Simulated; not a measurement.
Computed with DFT PBE, scalar-relativistic, plane waves, PAW. Settings: cutoff 420 eV, Γ-centred meshes spaced at most about 0.3 Å⁻¹, and about 0.25 Å⁻¹ or finer for metals (2π included), Gaussian smearing. No spin polarisation.

Each guess is relaxed in cell and atoms at zero pressure, on a coarse mesh first where it starts far from rest and then on a converged one. The steps can't lower the symmetry of the start, but it can rise. Energies are static (0 K, no zero-point motion).

Two unrelaxed guesses for Ta₃B₂N:

Guess 1.

```yaml
crystal:
  lattice:
    - [5.36705, 0.00000, 0.00000]
    - [-2.68352, 4.64800, 0.00000]
    - [0.00000, 0.00000, 2.97088]
  atoms:
    - { symbol: Ta, position: [0.50000, 0.00000, 0.50000] }
    - { symbol: Ta, position: [0.00000, 0.50000, 0.50000] }
    - { symbol: Ta, position: [0.50000, 0.50000, 0.50000] }
    - { symbol: B, position: [0.66667, 0.33333, 0.00000] }
    - { symbol: B, position: [0.33333, 0.66667, 0.00000] }
    - { symbol: N, position: [0.00000, 0.00000, 0.00000] }
```

Guess 2.

```yaml
crystal:
  lattice:
    - [5.25099, 0.00000, 0.00000]
    - [-2.62550, 4.54749, 0.00000]
    - [0.00000, 0.00000, 3.08659]
  atoms:
    - { symbol: Ta, position: [0.00000, 0.50000, 0.00000] }
    - { symbol: Ta, position: [0.50000, 0.00000, 0.00000] }
    - { symbol: Ta, position: [0.50000, 0.50000, 0.00000] }
    - { symbol: B, position: [0.33333, 0.66667, 0.50000] }
    - { symbol: B, position: [0.66667, 0.33333, 0.50000] }
    - { symbol: N, position: [0.00000, 0.00000, 0.50000] }
```

Problem. Which guess leads to the lower structure, and by how much?

Solution. Both fall into one structure. Guess 1: P6/mmm at 12.4 Å³/atom → P6/mmm at 14.9 Å³/atom; Guess 2: P6/mmm at 12.3 Å³/atom → P6/mmm at 14.9 Å³/atom. Conventional cell: a = 5.735 Å, c = 3.135 Å. Ta is surrounded by 4 B at 2.28 Å, 4 Ta at 2.87 Å, 2 Ta at 3.14 Å and 4 N at 3.27 Å; B is surrounded by 6 Ta at 2.28 Å, 5 B at 3.14–3.31 Å and 3 N at 3.31 Å; N has 2 N at 3.14 Å, 12 Ta at 3.27 Å and 6 B at 3.31 Å.

```xyz
6
Lattice="5.7353 0.0000 0.0000 -2.8677 4.9669 0.0000 0.0000 0.0000 3.1350" Properties=species:S:1:pos:R:3 pbc="T T T"
Ta    2.8677    0.0000    1.5675
Ta   -1.4338    2.4835    1.5675
Ta    1.4338    2.4835    1.5675
B     2.8677    1.6556    0.0000
B     0.0000    3.3113    0.0000
N     0.0000    0.0000    0.0000
```

Ends held by symmetry can be saddle points. This end isn't the lowest form computed: that has space group R-3m (No. 166) and lies 1.07 eV/atom below it. Even the lowest of the cells shown lies +0.95 eV/atom against the elements. Spin–orbit coupling, which can matter for Ta, is left out. Some candidate types were left out of the draw beforehand, so a known form may be missing.
